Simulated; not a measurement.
# A defect in a wire: Nb wire along [110], 4 atoms a period, OH placed on top of one Nb, part 3 of 4

Aim: how much does this defect scatter, and at which energies?

DFT PBE, plane waves, PAW; relaxation of a wire's period (the session's first sound run).

So far. Step 2 (The relaxed wire): The cell's length comes to 3.161 Å with spin left out. That is -32 % against the start, more than a small adjustment. 4 contacts a cell pass between under 1.1 and over 1.27 times the sum of covalent radii, so the wire has rearranged from the shape that names it. Step 3 (Bands of the perfect wire): At the computed energy nearest the Fermi level there are 0 channels a spin, and the thermal average gives 0.285 G₀; the gap is 0.16 eV.

## 4. Relaxing the junction

This step: DFT PBE, plane waves, PAW; relaxation of a junction in a wire, ends held.

System of this step: Nb wire along [110], 4 atoms a period, OH placed on top of one Nb. The cell holds 30 atoms: 28 Nb, 1 O and 1 H. Cell: a = 8.455 Å, b = 9.141 Å, c = 22.125 Å, α = 90.0°, β = 90.0°, γ = 90.0°. Regions: held atoms, 16 atoms (16 Nb); free atoms, 14 atoms (12 Nb, 1 O and 1 H). Vacuum lies along a and b. The structure's axis is c.

14 atoms at the defect are free to relax, while 16 stay where the perfect wire has them, so that the ends still repeat as a lead. The cutoff is set under the files' recommended one to save time.

The input, input.yaml:

```yaml
crystal:
  lattice:
    - [8.455, 0.0, 0.0]
    - [0.0, 9.141, 0.0]
    - [0.0, 0.0, 22.1249363706]
  atoms:
    - { symbol: Nb, position: [0.375784888, 0.385169867, 0.0] }
    - { symbol: Nb, position: [0.624215112, 0.614777999, 0.0] }
    - { symbol: Nb, position: [0.375784888, 0.614777999, 0.071428571] }
    - { symbol: Nb, position: [0.624215112, 0.385169867, 0.071428571] }
    - { symbol: Nb, position: [0.375784888, 0.385169867, 0.142857143] }
    - { symbol: Nb, position: [0.624215112, 0.614777999, 0.142857143] }
    - { symbol: Nb, position: [0.375784888, 0.614777999, 0.214285714] }
    - { symbol: Nb, position: [0.624215112, 0.385169867, 0.214285714] }
    - { symbol: Nb, position: [0.375784888, 0.385169867, 0.285714286] }
    - { symbol: Nb, position: [0.624215112, 0.614777999, 0.285714286] }
    - { symbol: Nb, position: [0.375784888, 0.614777999, 0.357142857] }
    - { symbol: Nb, position: [0.624215112, 0.385169867, 0.357142857] }
    - { symbol: Nb, position: [0.375784888, 0.385169867, 0.428571429] }
    - { symbol: Nb, position: [0.624215112, 0.614777999, 0.428571429] }
    - { symbol: Nb, position: [0.375784888, 0.614777999, 0.5] }
    - { symbol: Nb, position: [0.624215112, 0.385169867, 0.5] }
    - { symbol: Nb, position: [0.375784888, 0.385169867, 0.571428571] }
    - { symbol: Nb, position: [0.624215112, 0.614777999, 0.571428571] }
    - { symbol: Nb, position: [0.375784888, 0.614777999, 0.642857143] }
    - { symbol: Nb, position: [0.624215112, 0.385169867, 0.642857143] }
    - { symbol: Nb, position: [0.375784888, 0.385169867, 0.714285714] }
    - { symbol: Nb, position: [0.624215112, 0.614777999, 0.714285714] }
    - { symbol: Nb, position: [0.375784888, 0.614777999, 0.785714286] }
    - { symbol: Nb, position: [0.624215112, 0.385169867, 0.785714286] }
    - { symbol: Nb, position: [0.375784888, 0.385169867, 0.857142857] }
    - { symbol: Nb, position: [0.624215112, 0.614777999, 0.857142857] }
    - { symbol: Nb, position: [0.375784888, 0.614777999, 0.928571429] }
    - { symbol: Nb, position: [0.624215112, 0.385169867, 0.928571429] }
    - { symbol: O, position: [0.781292094, 0.820205705, 0.428571429], spin: 0.4 }
    - { symbol: H, position: [0.847537604, 0.906842607, 0.44891047], spin: 0.4 }
magnetization:
  spin_polarized: true
kpoints:
  mp_grid: { grid: [1, 1, 2] }
scf:
  occupations: { method: fermi_dirac, width: 0.1 }
hamiltonian:
  xc: pbe
relax:
  constraints: [{ sites: [0, 1, 2, 3, 4, 5, 6, 7, 20, 21, 22, 23, 24, 25, 26, 27] }]
  f_tol: 0.06
  max_steps: 35
basis:
  ecutwfc: "350 eV"
```

On the command line:

```sh
dft run input.yaml --threads 4 --pin off --max-ram 16384MiB --backend cpu --events-out ev --progress --plain --runs-dir out
```

Numbers of over 12 decimals in the logs are rounded to 6 here.

Output:

```text
[...]
Crystal: 30 atoms, lattice volume = 1709.973 Å³
Basis set: ecut = 350 eV, 25389 PW (Γ), exchange–correlation on 108×120×288 points (8 copies of the dense FFT grid, shifted against one another)
Bands: 224, of which v1, the nominal top of the filled ones, is band 186 counted from 1 (185 counted from 0)
Symmetry: 1 space group operations
[...]
k-points: 2
[...]
Starting moments: Σ|m| = 0.8 μB on 2 of 30 sites
[...]
SCF iter   1: F=—  HF=-128045.356174 eV  |F-HF|=—  |Δ(HF+E_count)|=         —  Δρ=4.39e-2 (↑4.39e-2 ↓3.93e-2)  dr2=7.22e2  dr2_m=2.21e-1  M=0.008 μB ∫|m|=0.151 μB  β_m=0.30  ethr=3.10e-3  ⟨swp⟩=9.0  Hψ=4344  notcnv=0
[...]
SCF iter  35: F=-127998.805614 eV  HF=-127998.805615 eV  |F-HF|=4.88e-7  |Δ(HF+E_count)|=   1.83e-7  Δρ=5.71e-6 (↑5.71e-6 ↓5.28e-6)  dr2=1.11e-6  dr2_m=3.10e-7  M=-0.001 μB ∫|m|=0.007 μB  ethr=9.22e-10  ⟨swp⟩=2.0  Hψ=1606  notcnv=0
WARN: the starting moments were not kept: the SCF closed with an absolute magnetisation of 6.7e-3 μB, where they sum to 0.8 μB in size (2 sites). That is at most 0.1 of that sum. Measured as dr2_m measures the in/out step, that magnetisation stands 4.5e-7 eV from none, at or under the dr2_threshold of 9.0e-5 eV: it is no larger than a step whose dr2_m would equal this threshold. The system may hold no moment; this SC [...]
SCF 1 converged in 35 iterations: F = -127998.805614 eV  dr2 = 1.11e-6
[...]
relax step   1: F+E_penalty+E_count = -127998.80561428 eV  Δ(F+E_penalty+E_count) = +0.000e0 eV  max|allowed force component| = 2.887e0 eV/Å  Δτ_max = 0.0000 Å  (35 SCF iters, dr2 threshold 9.00e-5 eV, accepted)
[...]
Starting moments: Σ|m| = 0.8 μB on 2 of 30 sites; this step starts from the density that it was given
[...]
SCF iter  22: F=-127999.576132 eV  HF=-127999.576132 eV  |F-HF|=3.18e-7  |Δ(HF+E_count)|=   1.68e-7  Δρ=5.44e-6 (↑4.99e-6 ↓5.44e-6)  dr2=7.03e-7  dr2_m=2.78e-7  M=-0.000 μB ∫|m|=0.002 μB  ethr=4.70e-10  ⟨swp⟩=1.0  Hψ=2126  notcnv=0
the starting moments were not kept: the SCF closed with an absolute magnetisation of 1.7e-3 μB, where they sum to 0.8 μB in size (2 sites). That is at most 0.1 of that sum. Measured as dr2_m measures the in/out step, that magnetisation stands 7.8e-8 eV from none, at or under the dr2_threshold of 1.0e-4 eV: it is no larger than a step whose dr2_m would equal this threshold.
SCF 2 converged in 22 iterations: F = -127999.576132 eV  dr2 = 7.03e-7
relax step   2: F+E_penalty+E_count = -127999.57613213 eV  Δ(F+E_penalty+E_count) = -7.705e-1 eV  max|allowed force component| = 1.418e0 eV/Å  Δτ_max = 0.1952 Å  (22 SCF iters, dr2 threshold 1.00e-4 eV, accepted)
[...]
SCF iter  22: F=-127999.640892 eV  HF=-127999.640897 eV  |F-HF|=4.84e-6  |Δ(HF+E_count)|=   3.99e-7  Δρ=4.88e-6 (↑4.28e-6 ↓4.88e-6)  dr2=5.14e-6  dr2_m=1.96e-7  M=0.000 μB ∫|m|=0.001 μB  ethr=2.72e-10  ⟨swp⟩=1.0  Hψ=2180  notcnv=0
[...]
SCF 3 converged in 22 iterations: F = -127999.640892 eV  dr2 = 5.14e-6
relax step   3: F+E_penalty+E_count = -127999.64089206 eV  Δ(F+E_penalty+E_count) = -6.476e-2 eV  max|allowed force component| = 6.764e-1 eV/Å  Δτ_max = 0.1947 Å  (22 SCF iters, dr2 threshold 1.00e-4 eV, accepted)
[... from here on, the SCF cycles and remarks between the steps are left out ...]
relax step   4: F+E_penalty+E_count = -127999.77684404 eV  Δ(F+E_penalty+E_count) = -1.360e-1 eV  max|allowed force component| = 3.864e-1 eV/Å  Δτ_max = 0.2000 Å  (20 SCF iters, dr2 threshold 1.00e-4 eV, accepted)
relax step   5: F+E_penalty+E_count = -127999.81547655 eV  Δ(F+E_penalty+E_count) = -3.863e-2 eV  max|allowed force component| = 1.619e-1 eV/Å  Δτ_max = 0.1878 Å  (21 SCF iters, dr2 threshold 3.40e-5 eV, accepted)
relax step   6: F+E_penalty+E_count = -127999.81161622 eV  Δ(F+E_penalty+E_count) = +3.860e-3 eV  max|allowed force component| = 1.244e0 eV/Å  Δτ_max = 0.1756 Å  (23 SCF iters, dr2 threshold 4.60e-6 eV, rejected (line search))
relax step   7: F+E_penalty+E_count = -127999.82956791 eV  Δ(F+E_penalty+E_count) = -1.409e-2 eV  max|allowed force component| = 3.414e-1 eV/Å  Δτ_max = 0.0840 Å  (27 SCF iters, accepted)
relax step   8: F+E_penalty+E_count = -127999.83798798 eV  Δ(F+E_penalty+E_count) = -8.420e-3 eV  max|allowed force component| = 5.422e-1 eV/Å  Δτ_max = 0.0964 Å  (20 SCF iters, dr2 threshold 2.05e-5 eV, accepted)
relax step   9: F+E_penalty+E_count = -127999.85199434 eV  Δ(F+E_penalty+E_count) = -1.401e-2 eV  max|allowed force component| = 1.893e-1 eV/Å  Δτ_max = 0.1500 Å  (19 SCF iters, dr2 threshold 1.00e-4 eV, accepted)
relax step  10: F+E_penalty+E_count = -127999.86854864 eV  Δ(F+E_penalty+E_count) = -1.655e-2 eV  max|allowed force component| = 8.012e-2 eV/Å  Δτ_max = 0.1939 Å  (25 SCF iters, dr2 threshold 4.37e-6 eV, accepted)
relax step  11: F+E_penalty+E_count = -127999.89130004 eV  Δ(F+E_penalty+E_count) = -2.275e-2 eV  max|allowed force component| = 2.533e-1 eV/Å  Δτ_max = 0.1992 Å  (33 SCF iters, accepted)
relax step  12: F+E_penalty+E_count = -127999.95154541 eV  Δ(F+E_penalty+E_count) = -6.025e-2 eV  max|allowed force component| = 2.954e-1 eV/Å  Δτ_max = 0.1961 Å  (25 SCF iters, dr2 threshold 1.15e-5 eV, accepted)
relax step  13: F+E_penalty+E_count = -128000.04535123 eV  Δ(F+E_penalty+E_count) = -9.381e-2 eV  max|allowed force component| = 2.771e-1 eV/Å  Δτ_max = 0.1963 Å  (22 SCF iters, dr2 threshold 8.73e-5 eV, accepted)
relax step  14: F+E_penalty+E_count = -128000.17630029 eV  Δ(F+E_penalty+E_count) = -1.309e-1 eV  max|allowed force component| = 3.087e-1 eV/Å  Δτ_max = 0.1952 Å  (22 SCF iters, dr2 threshold 6.76e-5 eV, accepted)
relax step  15: F+E_penalty+E_count = -128000.29067562 eV  Δ(F+E_penalty+E_count) = -1.144e-1 eV  max|allowed force component| = 2.270e-1 eV/Å  Δτ_max = 0.1958 Å  (22 SCF iters, dr2 threshold 8.38e-5 eV, accepted)
relax step  16: F+E_penalty+E_count = -128000.33516817 eV  Δ(F+E_penalty+E_count) = -4.449e-2 eV  max|allowed force component| = 2.731e-1 eV/Å  Δτ_max = 0.1974 Å  (22 SCF iters, dr2 threshold 2.79e-5 eV, accepted)
relax step  17: F+E_penalty+E_count = -128000.35536249 eV  Δ(F+E_penalty+E_count) = -2.019e-2 eV  max|allowed force component| = 2.160e-1 eV/Å  Δτ_max = 0.2000 Å  (22 SCF iters, dr2 threshold 4.03e-5 eV, accepted)
relax step  18: F+E_penalty+E_count = -128000.36111472 eV  Δ(F+E_penalty+E_count) = -5.752e-3 eV  max|allowed force component| = 1.603e-1 eV/Å  Δτ_max = 0.0718 Å  (19 SCF iters, dr2 threshold 2.92e-5 eV, accepted)
relax step  19: F+E_penalty+E_count = -128000.36701019 eV  Δ(F+E_penalty+E_count) = -5.895e-3 eV  max|allowed force component| = 5.984e-2 eV/Å  Δτ_max = 0.0918 Å  (21 SCF iters, dr2 threshold 1.42e-5 eV, accepted)
[...]
SCF iter   9: F=-128000.367011 eV  HF=-128000.367011 eV  |F-HF|=1.96e-9  |Δ(HF+E_count)|=  3.64e-10  Δρ=1.81e-7 (↑1.71e-7 ↓1.81e-7)  dr2=2.32e-9  dr2_m=2.79e-10  M=-0.000 μB ∫|m|=0.000 μB  ethr=1.29e-12  ⟨swp⟩=1.0  Hψ=2716  notcnv=0
[...]
SCF 20 converged in 9 iterations: F = -128000.367011 eV  dr2 = 2.32e-9
relax step  20: F+E_penalty+E_count = -128000.36701060 eV  Δ(F+E_penalty+E_count) = -4.154e-7 eV  max|allowed force component| = 5.999e-2 eV/Å  Δτ_max = 0.0000 Å  (9 SCF iters, accepted)
SCF converged after 9 iterations
Magnetization: -0.0000 μB (185.5000 up, 185.5000 down)
Absolute magnetization: 0.0000 μB (∫|ρ↑−ρ↓|, with the PAW one-centre terms)
[...]
Per-site moments (μB) at R_I (Å): [(3.8992062894936667e-8, 1.083759), (1.407932185133369e-7, 1.083759), (-2.2360141240344121e-7, 1.083759), (-2.416680854007642e-7, 1.083759), (2.599315378395544e-7, 1.083759), (-1.0229659817188906e-7, 1.083759), (-3.2305876228782205e-7, 1.082680), (-5.603292316985357e-8, 1.076903), (1.1791927848780997e-6, 1.076903), (3.675964846796324e-7, 1.063262), (-7.692095955595412e-7, 1.077953),  [...]
Free energy (F): -128000.367011 eV
[...]
Internal energy: -127999.582397 eV  (E = F + TS)
E sigma→0 (E₀):  -127999.974704 eV
Entropy (-TS):   -0.784613 eV (-26.154 meV/atom)
Fermi energy:    3.372166 eV
[...]
--- Forces (eV/Å), atoms counted from 1 ---
  atom   1  Nb    -0.00945528    -0.02298164     0.00332849
  atom   2  Nb    -0.01472577     0.00900838    -0.00381811
  atom   3  Nb    -0.01023421     0.01305582     0.00582487
  atom   4  Nb     0.01447078    -0.00867284     0.00330157
  atom   5  Nb    -0.00123725    -0.00685270    -0.05632050
  atom   6  Nb     0.03634463     0.02064344     0.06553633
  atom   7  Nb    -0.05292353    -0.01511347     0.05601143
  atom   8  Nb     0.01516584    -0.00175749     0.01845061
  atom   9  Nb    -0.00045244     0.00382706     0.01859315
  atom  10  Nb    -0.04223959     0.01305079     0.03338701
  atom  11  Nb     0.02552102    -0.02015737     0.01438157
  atom  12  Nb     0.04843722    -0.05998727    -0.00582523
  atom  13  Nb     0.02687302     0.04910012    -0.02917441
  atom  14  Nb     0.01546065     0.04742549    -0.02621437
  atom  15  Nb    -0.01554747     0.00290863     0.00158829
  atom  16  Nb    -0.03268473    -0.00777785    -0.01527882
  atom  17  Nb     0.00575702    -0.01766909     0.01000370
  atom  18  Nb    -0.00564506     0.00826319    -0.00337876
  atom  19  Nb     0.02894946    -0.01282034    -0.01136189
  atom  20  Nb     0.00366448    -0.00983837     0.01167162
  atom  21  Nb     0.02017652    -0.01691208     0.15390943
  atom  22  Nb     0.00218336     0.13141885    -0.21277503
  atom  23  Nb    -0.07316481    -0.06048902    -0.05920463
  atom  24  Nb    -0.04607621    -0.11367997     0.00485463
  atom  25  Nb     0.01444750     0.01295427    -0.01905497
  atom  26  Nb     0.05611868     0.04710259     0.02954393
  atom  27  Nb    -0.00704628     0.01708531    -0.00665975
  atom  28  Nb     0.01850000    -0.00822715    -0.00456492
  atom  29  O     -0.01854042     0.01113464     0.01764048
  atom  30  H     -0.00211324    -0.00411734     0.00558785
  max |Σ_I F_I| component: 7.54e-5 eV/Å
--- Relaxed structure (20 steps of the walk, 19 accepted, 0 SCFs on fresh bases) ---
  F+E_penalty+E_count = -128000.36701060 eV   max|allowed force component| = 5.999e-2 eV/Å
  atoms:
    - { symbol: Nb, position: [0.375784888, 0.385169867, 0.0] }
    - { symbol: Nb, position: [0.624215112, 0.614777999, 0.0] }
    - { symbol: Nb, position: [0.375784888, 0.614777999, 0.071428571] }
    - { symbol: Nb, position: [0.624215112, 0.385169867, 0.071428571] }
    - { symbol: Nb, position: [0.375784888, 0.385169867, 0.142857] }
    - { symbol: Nb, position: [0.624215112, 0.614777999, 0.142857] }
    - { symbol: Nb, position: [0.375784888, 0.614777999, 0.214286] }
    - { symbol: Nb, position: [0.624215112, 0.385169867, 0.214286] }
    - { symbol: Nb, position: [0.375265, 0.382599, 0.284080] }
    - { symbol: Nb, position: [0.620947, 0.615315, 0.287559] }
    - { symbol: Nb, position: [0.372319, 0.612315, 0.357713] }
    - { symbol: Nb, position: [0.627920, 0.387627, 0.356236] }
    - { symbol: Nb, position: [0.379379, 0.373707, 0.425561] }
    - { symbol: Nb, position: [0.614768, 0.618472, 0.433437] }
    - { symbol: Nb, position: [0.348552, 0.588264, 0.500361] }
    - { symbol: Nb, position: [0.616774, 0.375441, 0.500249] }
    - { symbol: Nb, position: [0.381716, 0.375744, 0.574945] }
    - { symbol: Nb, position: [0.618031, 0.619752, 0.566835] }
    - { symbol: Nb, position: [0.377885, 0.616832, 0.642464] }
    - { symbol: Nb, position: [0.632108, 0.389555, 0.643973] }
    - { symbol: Nb, position: [0.375784888, 0.385169867, 0.714286] }
    - { symbol: Nb, position: [0.624215112, 0.614777999, 0.714286] }
    - { symbol: Nb, position: [0.375784888, 0.614777999, 0.785714] }
    - { symbol: Nb, position: [0.624215112, 0.385169867, 0.785714] }
    - { symbol: Nb, position: [0.375784888, 0.385169867, 0.857143] }
    - { symbol: Nb, position: [0.624215112, 0.614777999, 0.857143] }
    - { symbol: Nb, position: [0.375784888, 0.614777999, 0.928571] }
    - { symbol: Nb, position: [0.624215112, 0.385169867, 0.928571] }
    - { symbol: O, position: [0.733836, 0.756973, 0.499177] }
    - { symbol: H, position: [0.694514, 0.857326, 0.498975] }
```

The job ended after 24 min (4 threads of Arm Neoverse V2, shared host; peak memory 4.4 GiB).

Relaxation path:

```
step  energy less that of the first step (eV)  largest force component (eV/Å)
   1                                   0.0000                          2.8870
   2                                  -0.7705                          1.4180
   3                                  -0.8353                          0.6764
   4                                  -0.9712                          0.3864
   5                                  -1.0099                          0.1619
   6                                  -1.0060                          1.2437
   7                                  -1.0240                          0.3414
   8                                  -1.0324                          0.5422
   9                                  -1.0464                          0.1893
  10                                  -1.0629                          0.0801
  11                                  -1.0857                          0.2533
  12                                  -1.1459                          0.2954
  13                                  -1.2397                          0.2771
  14                                  -1.3707                          0.3087
  15                                  -1.4851                          0.2270
  16                                  -1.5296                          0.2731
  17                                  -1.5497                          0.2160
  18                                  -1.5555                          0.1603
  19                                  -1.5614                          0.0598
  20                                  -1.5614                          0.0600
```

Relaxation step 6 was tried and not accepted.

The atoms that moved most (Å):

```
atom      dx      dy      dz  length
 H30  -1.294  -0.453   1.108   1.762
 O29  -0.401  -0.578   1.562   1.713
Nb15  -0.230  -0.242   0.008   0.334
Nb14  -0.080   0.034   0.108   0.138
Nb13   0.030  -0.105  -0.067   0.128
Nb17   0.050  -0.086   0.078   0.126
Nb18  -0.052   0.045  -0.102   0.123
Nb16  -0.063  -0.089   0.006   0.109
```

Numbers from this step:

```
energy at zero smearing : -127999.9747 eV
```

The largest force component on a free atom ends at 0.060 eV/Å, under the limit of 0.06. O ends nearest to H at 0.98 Å, Nb at 2.18 Å and Nb at 2.18 Å.

[end of part 3 of 4]

[Logs are printed without paths, hosts, clocks, repeated set-up lines and the standing remarks that a program may print on its own settings, such as how far it seeks lower states.]

[Hosts, paths, dates, database ids (printed as entryN), source tags and the programs' standing remarks are cut or masked in the printed files.]
